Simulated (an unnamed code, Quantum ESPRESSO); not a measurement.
# silicene, 1 layer in a field-effect set-up, part 3 of 7

How rigid are the bands of silicene, 1 layer under field-effect doping?

Quantum ESPRESSO 7.5; plane-wave DFT, PBE, PseudoDojo norm-conserving pseudopotentials; geometry by the unnamed code with PAW datasets.

So far. Step 3 (Ground state: neutral sheet, no gate): By band count these two levels touch or overlap: there is no gap, and they are no band edges. Step 3 (Ground state: neutral sheet, no gate): The run needed 14 iterations to bring the estimated error under 1e-07 Ry.

## Step 6: Band structure: neutral sheet, no gate

A bands run reads the converged density and follows the path given under K_POINTS.

File g0.bands.in:

```
&control
  prefix = 'g0.bands'
  outdir = './out'
  pseudo_dir = './pseudo'
  calculation = 'bands'
  tefield = .true.
  dipfield = .true.
/
&system
  ibrav = 0
  nat = 2
  ntyp = 1
  ecutwfc = 28
  ecutrho = 112
  occupations = 'smearing'
  smearing = 'fd'
  degauss = 0.004
  edir = 3
  emaxpos = 0.246352
  eopreg = 0.01
  eamp = 0.0
  nbnd = 10
/
&electrons
  conv_thr = 1e-07
  mixing_beta = 0.4
  electron_maxstep = 120
  mixing_mode = 'local-TF'
/
ATOMIC_SPECIES
  Si  28.0850  Si.dojo-sr-pbe-0.4.1-standard.upf
CELL_PARAMETERS angstrom
  3.86999999997357 0.00000000000000 0.00000000000000
  -1.93499999998679 3.35151831262289 0.00000000000000
  0.00000000000000 0.00000000000000 22.45000000000000
ATOMIC_POSITIONS crystal
  Si  0.666666666667 0.333333333333 0.489977728300
  Si  0.333333333333 0.666666666667 0.510022271700
K_POINTS crystal_b
4
  0.0000000000 0.0000000000 0.0000000000 14
  0.5000000000 0.0000000000 0.0000000000 14
  0.3333333333 0.3333333333 0.0000000000 14
  0.0000000000 0.0000000000 0.0000000000 1
```

Started as:

```bash
> cp -r out/g0.save out/g0.bands.save
> cp out/g0.xml out/g0.bands.xml
> OMP_NUM_THREADS=1 mpirun -n 2 pw.x -nk 2 -in g0.bands.in > g0.bands.out
```

The log of the run:

```text
[banner, memory and clock lines left out]
Program PWSCF v.7.5 starts

          URL

     Presently no symmetry can be used with electric field

     Atomic positions and unit cell read from directory:
     ./out/g0.bands.save/

     G-vector sticks info

     bravais-lattice index     =            0
     lattice parameter (alat)  =       7.3132  a.u.
     unit-cell volume          =    1965.0134 (a.u.)^3
     number of atoms/cell      =            2
     number of atomic types    =            1
     number of electrons       =         8.00
     number of Kohn-Sham states=           10
     kinetic-energy cutoff     =      28.0000  Ry
     charge density cutoff     =     112.0000  Ry
     Exchange-correlation= PBE
                           (   1   4   3   4   0   0   0)

     celldm(1)=   7.313240  celldm(2)=   0.000000  celldm(3)=   0.000000
     celldm(4)=   0.000000  celldm(5)=   0.000000  celldm(6)=   0.000000

     crystal axes: (cart. coord. in units of alat)
               a(1) = (   1.000000   0.000000   0.000000 )
               a(2) = (  -0.500000   0.866025   0.000000 )
               a(3) = (   0.000000   0.000000   5.801034 )

     reciprocal axes: (cart. coord. in units 2 pi/alat)
               b(1) = (  1.000000  0.577350 -0.000000 )
               b(2) = (  0.000000  1.154701  0.000000 )
               b(3) = (  0.000000 -0.000000  0.172383 )

     PseudoPot. # 1 for Si read from file:
     ./pseudo/Si.dojo-sr-pbe-0.4.1-standard.upf
     Pseudo is Norm-conserving + core correction, Zval =  4.0
     Generated using ONCVPSP code by D. R. Hamann
     Using radial grid of 1510 points,  6 beta functions with:
                l(1) =   0
                l(2) =   0
                l(3) =   1
                l(4) =   1
                l(5) =   2
                l(6) =   2

     atomic species   valence    mass     pseudopotential
     Si                4.00    28.08500     Si( 1.00)

     No symmetry found

   Cartesian axes

     site n.     atom                  positions (alat units)
         1        Si     tau(   1) = (   0.5000000   0.2886751   2.8423773  )
         2        Si     tau(   2) = (  -0.0000000   0.5773503   2.9586563  )

     number of k points=    43  Fermi-Dirac smearing, width (Ry)=  0.0040
                       cart. coord. in units 2pi/alat
        k(    1) = (   0.0000000   0.0000000   0.0000000), wk =   0.0465116
        k(    2) = (   0.0357143   0.0206197   0.0000000), wk =   0.0465116
        k(    3) = (   0.0714286   0.0412393   0.0000000), wk =   0.0465116
        k(    4) = (   0.1071429   0.0618590   0.0000000), wk =   0.0465116
        k(    5) = (   0.1428571   0.0824786   0.0000000), wk =   0.0465116
        k(    6) = (   0.1785714   0.1030983   0.0000000), wk =   0.0465116
        k(    7) = (   0.2142857   0.1237179   0.0000000), wk =   0.0465116
        k(    8) = (   0.2500000   0.1443376   0.0000000), wk =   0.0465116
        k(    9) = (   0.2857143   0.1649572   0.0000000), wk =   0.0465116
        k(   10) = (   0.3214286   0.1855769   0.0000000), wk =   0.0465116
        k(   11) = (   0.3571429   0.2061965   0.0000000), wk =   0.0465116
        k(   12) = (   0.3928571   0.2268162   0.0000000), wk =   0.0465116
        k(   13) = (   0.4285714   0.2474358   0.0000000), wk =   0.0465116
        k(   14) = (   0.4642857   0.2680555   0.0000000), wk =   0.0465116
        k(   15) = (   0.5000000   0.2886751   0.0000000), wk =   0.0465116
        k(   16) = (   0.4880952   0.3092948   0.0000000), wk =   0.0465116
        k(   17) = (   0.4761905   0.3299144   0.0000000), wk =   0.0465116
        k(   18) = (   0.4642857   0.3505341   0.0000000), wk =   0.0465116
        k(   19) = (   0.4523810   0.3711537   0.0000000), wk =   0.0465116
        k(   20) = (   0.4404762   0.3917734   0.0000000), wk =   0.0465116
        k(   21) = (   0.4285714   0.4123930   0.0000000), wk =   0.0465116
        k(   22) = (   0.4166667   0.4330127   0.0000000), wk =   0.0465116
        k(   23) = (   0.4047619   0.4536324   0.0000000), wk =   0.0465116
        k(   24) = (   0.3928571   0.4742520   0.0000000), wk =   0.0465116
        k(   25) = (   0.3809524   0.4948717   0.0000000), wk =   0.0465116
        k(   26) = (   0.3690476   0.5154913   0.0000000), wk =   0.0465116
        k(   27) = (   0.3571429   0.5361110   0.0000000), wk =   0.0465116
        k(   28) = (   0.3452381   0.5567306   0.0000000), wk =   0.0465116
        k(   29) = (   0.3333333   0.5773503   0.0000000), wk =   0.0465116
        k(   30) = (   0.3095238   0.5361110   0.0000000), wk =   0.0465116
        k(   31) = (   0.2857143   0.4948717   0.0000000), wk =   0.0465116
        k(   32) = (   0.2619048   0.4536324   0.0000000), wk =   0.0465116
        k(   33) = (   0.2380952   0.4123930   0.0000000), wk =   0.0465116
        k(   34) = (   0.2142857   0.3711537   0.0000000), wk =   0.0465116
        k(   35) = (   0.1904762   0.3299144   0.0000000), wk =   0.0465116
        k(   36) = (   0.1666667   0.2886751   0.0000000), wk =   0.0465116
        k(   37) = (   0.1428571   0.2474358   0.0000000), wk =   0.0465116
        k(   38) = (   0.1190476   0.2061965   0.0000000), wk =   0.0465116
        k(   39) = (   0.0952381   0.1649572   0.0000000), wk =   0.0465116
        k(   40) = (   0.0714286   0.1237179   0.0000000), wk =   0.0465116
        k(   41) = (   0.0476190   0.0824786   0.0000000), wk =   0.0465116
        k(   42) = (   0.0238095   0.0412393   0.0000000), wk =   0.0465116
        k(   43) = (   0.0000000   0.0000000   0.0000000), wk =   0.0465116

     Dense  grid:    39431 G-vectors     FFT dimensions: (  25,  25, 144)

     The potential is recalculated from file :
     ./out/g0.bands.save/charge-density

     Adding external electric field

     Computed dipole along edir(3) :
        Dipole               -0.0001 Ry au,         -0.0002 Debye
        Dipole field         -0.0000 Ry au,

        Potential amp.        0.0000 Ry
        Total length         42.0001 bohr

     Starting wfcs are    8 randomized atomic wfcs +    2 random wfcs

     Band Structure Calculation
     Davidson diagonalization with overlap
     c_bands:  1 eigenvalues not converged
     c_bands:  1 eigenvalues not converged

     ethr =  1.25E-09,  avg # of iterations = 59.0

     End of band structure calculation

          k = 0.0000 0.0000 0.0000 (  4955 PWs)   bands (ev):

   -14.1552  -6.2369  -4.3341  -4.3341  -1.2383  -0.4832  -0.1007  -0.1007
     1.2858   1.5648

          k = 0.0357 0.0206 0.0000 (  4927 PWs)   bands (ev):

   -14.1404  -6.2258  -4.4657  -4.3622  -1.1249  -0.4730  -0.1080  -0.0438
     1.3024   1.5801

          k = 0.0714 0.0412 0.0000 (  4911 PWs)   bands (ev):

   -14.0959  -6.1953  -4.8028  -4.4418  -0.8889  -0.4436  -0.0745   0.1220
     1.3524   1.6247

          k = 0.1071 0.0619 0.0000 (  4909 PWs)   bands (ev):

   -14.0219  -6.1595  -5.2375  -4.5608  -0.7842  -0.3968   0.1727   0.3836
     1.4355   1.6929

          k = 0.1429 0.0825 0.0000 (  4905 PWs)   bands (ev):

   -13.9187  -6.1987  -5.6263  -4.7046  -0.8723  -0.3418   0.6475   0.7259
     1.5511   1.7590

          k = 0.1786 0.1031 0.0000 (  4887 PWs)   bands (ev):

   -13.7868  -6.5276  -5.7210  -4.8601  -1.0364  -0.2992   1.1339   1.1897
     1.6899   1.7448

          k = 0.2143 0.1237 0.0000 (  4891 PWs)   bands (ev):

   -13.6269  -7.0271  -5.6226  -5.0166  -1.2219  -0.3042   1.3882   1.5930
     1.8885   1.9569

          k = 0.2500 0.1443 0.0000 (  4901 PWs)   bands (ev):

   -13.4401  -7.5550  -5.4636  -5.1664  -1.4070  -0.4070   1.2850   2.0881
     2.1020   2.4514

          k = 0.2857 0.1650 0.0000 (  4905 PWs)   bands (ev):

   -13.2280  -8.0780  -5.3039  -5.2709  -1.5814  -0.6322   1.2839   2.3483
     2.5954   2.7037

          k = 0.3214 0.1856 0.0000 (  4907 PWs)   bands (ev):

   -12.9932  -8.5834  -5.4250  -5.0537  -1.7400  -0.9458   1.4013   2.6251
     2.9867   3.0642

          k = 0.3571 0.2062 0.0000 (  4910 PWs)   bands (ev):

   -12.7404  -9.0617  -5.5271  -4.8191  -1.8833  -1.2911   1.6009   2.9296
     3.3025   3.3933

          k = 0.3929 0.2268 0.0000 (  4910 PWs)   bands (ev):

   -12.4785  -9.5012  -5.6082  -4.5776  -2.0229  -1.6127   1.8515   3.2525
     3.5310   3.6427

          k = 0.4286 0.2474 0.0000 (  4936 PWs)   bands (ev):

   -12.2257  -9.8819  -5.6670  -4.3481  -2.1892  -1.8421   2.1263   3.5317
     3.5621   3.8414

          k = 0.4643 0.2681 0.0000 (  4940 PWs)   bands (ev):

   -12.0222 -10.1626  -5.7025  -4.1679  -2.3640  -1.9503   2.3825   3.4741
     3.5623   4.0438

          k = 0.5000 0.2887 0.0000 (  4924 PWs)   bands (ev):

   -11.9385 -10.2721  -5.7144  -4.0958  -2.4412  -1.9799   2.5074   3.3705
     3.5601   4.2496

          k = 0.4881 0.3093 0.0000 (  4930 PWs)   bands (ev):

   -11.9332 -10.2723  -5.7505  -4.0878  -2.4419  -1.9332   2.4977   3.3739
     3.4853   4.3146

          k = 0.4762 0.3299 0.0000 (  4938 PWs)   bands (ev):

   -11.9174 -10.2732  -5.8522  -4.0654  -2.4441  -1.7979   2.4633   3.3305
     3.3842   4.4454

          k = 0.4643 0.3505 0.0000 (  4928 PWs)   bands (ev):

   -11.8911 -10.2753  -6.0042  -4.0313  -2.4484  -1.5860   2.3890   3.1827
     3.4007   4.5733

          k = 0.4524 0.3712 0.0000 (  4908 PWs)   bands (ev):

   -11.8542 -10.2797  -6.1888  -3.9878  -2.4557  -1.3120   2.2612   3.0858
     3.4223   4.6339

          k = 0.4405 0.3918 0.0000 (  4922 PWs)   bands (ev):

   -11.8068 -10.2880  -6.3904  -3.9358  -2.4674  -0.9896   2.0877   3.0461
     3.4473   4.6844

          k = 0.4286 0.4124 0.0000 (  4912 PWs)   bands (ev):

   -11.7489 -10.3020  -6.5964  -3.8755  -2.4852  -0.6293   1.8918   3.0483
     3.4728   4.7459

          k = 0.4167 0.4330 0.0000 (  4922 PWs)   bands (ev):

   -11.6805 -10.3242  -6.7967  -3.8068  -2.5112  -0.2396   1.6941   3.0764
     3.4938   4.8182

          k = 0.4048 0.4536 0.0000 (  4930 PWs)   bands (ev):

   -11.6017 -10.3574  -6.9833  -3.7295  -2.5476   0.1733   1.5081   3.1199
     3.5025   4.8602

          k = 0.3929 0.4743 0.0000 (  4934 PWs)   bands (ev):

   -11.5124 -10.4045  -7.1494  -3.6433  -2.5967   0.6044   1.3422   3.1704
     3.4866   4.6638

          k = 0.3810 0.4949 0.0000 (  4934 PWs)   bands (ev):

   -11.4128 -10.4683  -7.2896  -3.5482  -2.6605   1.0489   1.2022   3.2184
     3.4312   4.4585

          k = 0.3690 0.5155 0.0000 (  4940 PWs)   bands (ev):

   -11.3029 -10.5508  -7.4002  -3.4442  -2.7404   1.0918   1.5014   3.2482
     3.3264   4.2785

          k = 0.3571 0.5361 0.0000 (  4940 PWs)   bands (ev):

   -11.1827 -10.6527  -7.4788  -3.3311  -2.8372   1.0130   1.9520   3.1796
     3.2349   4.1534

          k = 0.3452 0.5567 0.0000 (  4946 PWs)   bands (ev):

   -11.0522 -10.7736  -7.5250  -3.2092  -2.9503   0.9664   2.3715   3.0237
     3.1553   4.1080

          k = 0.3333 0.5774 0.0000 (  4944 PWs)   bands (ev):

   -10.9116 -10.9116  -7.5399  -3.0785  -3.0785   0.9512   2.5920   3.0130
     3.0130   4.1397

          k = 0.3095 0.5361 0.0000 (  4954 PWs)   bands (ev):

   -11.2274 -10.6001  -7.4857  -3.3712  -2.7915   1.0072   2.2695   2.6339
     3.2497   4.3418

          k = 0.2857 0.4949 0.0000 (  4936 PWs)   bands (ev):

   -11.5752 -10.2490  -7.3392  -3.6953  -2.4724   1.1589   1.8526   2.2273
     2.9411   4.5506

          k = 0.2619 0.4536 0.0000 (  4942 PWs)   bands (ev):

   -11.9328  -9.8589  -7.1227  -4.0312  -2.1250   1.3614   1.4552   1.8589
     2.5406   4.0597

          k = 0.2381 0.4124 0.0000 (  4928 PWs)   bands (ev):

   -12.2839  -9.4312  -6.8541  -4.3631  -1.7557   1.0925   1.3320   1.8049
     2.1580   3.6011

          k = 0.2143 0.3712 0.0000 (  4918 PWs)   bands (ev):

   -12.6177  -8.9673  -6.5480  -4.6797  -1.3760   0.7715   1.0190   1.8244
     2.0944   3.2030

          k = 0.1905 0.3299 0.0000 (  4928 PWs)   bands (ev):

   -12.9268  -8.4694  -6.2170  -4.9729  -1.0074   0.4969   0.7024   1.5654
     2.3595   2.9342

          k = 0.1667 0.2887 0.0000 (  4906 PWs)   bands (ev):

   -13.2065  -7.9412  -5.8737  -5.2361  -0.6878   0.2720   0.4116   1.4172
     2.2982   2.7322

          k = 0.1429 0.2474 0.0000 (  4890 PWs)   bands (ev):

   -13.4534  -7.3893  -5.5317  -5.4624  -0.4689   0.0963   0.1500   1.4241
     2.0608   2.4476

          k = 0.1190 0.2062 0.0000 (  4896 PWs)   bands (ev):

   -13.6653  -6.8304  -5.6383  -5.2060  -0.3703  -0.0841  -0.0359   1.5835
     1.8300   2.2242

          k = 0.0952 0.1650 0.0000 (  4892 PWs)   bands (ev):

   -13.8404  -6.3356  -5.7006  -4.9129  -0.3542  -0.2989  -0.1255   1.5260
     1.6465   1.7522

          k = 0.0714 0.1237 0.0000 (  4897 PWs)   bands (ev):

   -13.9776  -6.1544  -5.4163  -4.6681  -0.5176  -0.3843  -0.1589   0.8095
     1.4855   1.7273

          k = 0.0476 0.0825 0.0000 (  4899 PWs)   bands (ev):

   -14.0761  -6.1833  -4.9252  -4.4849  -0.7859  -0.4323  -0.1435   0.2671
     1.3746   1.6438

          k = 0.0238 0.0412 0.0000 (  4915 PWs)   bands (ev):

   -14.1354  -6.2222  -4.5065  -4.3721  -1.0904  -0.4696  -0.1142  -0.0198
     1.3080   1.5851

          k = 0.0000 0.0000 0.0000 (  4955 PWs)   bands (ev):

   -14.1552  -6.2369  -4.3341  -4.3341  -1.2383  -0.4832  -0.1007  -0.1007
     1.2858   1.5648

     XML data file, pseudopotentials, collected wavefunctions

```

Read from the output:

* valence top, on the run's zero: -3.078 eV
* gap by band count: 1.45e-5 eV

Band numbers count within the set of bands kept for display. The electronic bands at the labelled points (eV, zero at the Fermi level; # counts the bands kept):

| point | #1 | #2 | #3 | #4 | #5 | #6 | #7 | #8 |
| --- | --- | --- | --- | --- | --- | --- | --- | --- |
| Γ | -11.08 | -3.16 | -1.26 | -1.26 | 1.84 | 2.60 | 2.98 | 2.98 |
| halfway | -10.36 | -4.48 | -2.38 | -2.09 | 1.67 | 2.67 | 4.36 | 5.17 |
| M | -8.86 | -7.19 | -2.64 | -1.02 | 0.64 | 1.10 | 5.59 | 6.45 |
| halfway | -8.60 | -7.25 | -3.72 | -0.73 | 0.57 | 2.84 | 4.77 | 6.15 |
| K | -7.83 | -7.83 | -4.46 | 0.00 | 0.00 | 4.03 | 5.67 | 6.09 |
| halfway | -10.13 | -4.86 | -2.80 | -2.16 | 2.39 | 3.35 | 3.49 | 4.50 |
| Γ | -11.08 | -3.16 | -1.26 | -1.26 | 1.84 | 2.60 | 2.98 | 2.98 |

The electronic bands as a text plot (rows in eV, shown from -8.0 to 4.6 only):

```
    4.4 |**************             ***     *****  ***** ********
    3.9 |     **                     * *****     ***       **
    3.3 |  ***                      *              *****     *
    2.8 |***********               *                  ***********
    2.3 |  ******   ***          **                ***       *
    1.7 |**      ****  *        *                **           ***
    1.2 |            ***********               **
    0.7 |                 ************      ***
    0.2 |                             ******
   -0.4 |                            **** ****
   -0.9 |                  **********         *
   -1.4 |*******        ***                    ****        ******
   -1.9 |  ***  ********                           ***  ***  *
   -2.5 |     *****************                       *******
   -3.0 |*******               **                  ***   ********
   -3.5 |       *                ***           ****     *
   -4.0 |        **                 **      ***       **
   -4.6 |          *                  ******
   -5.1 |           *                               **
   -5.6 |            **                          ***
   -6.2 |              *                       **
   -6.7 |               ***                   *
   -7.2 |                  ************     **
   -7.7 |                              *****
         Γ                   M           K                      Γ
```

By band count these two levels touch or overlap: there is no gap, and they are no band edges.

(Part 3 of 7 ends here.)

[Logs are printed without paths, hosts, clocks, repeated set-up lines and the standing remarks that a program may print on its own settings, such as how far it seeks lower states.]

[Hosts, paths, dates, database ids (printed as entryN), source tags and the programs' standing remarks are cut or masked in the printed files.]

[Maps of the electrostatic potential energy from the unnamed code leave out the sawtooth potential of an applied field or a dipole correction, so their vacuum need not be flat; planar profiles and work functions include it.]
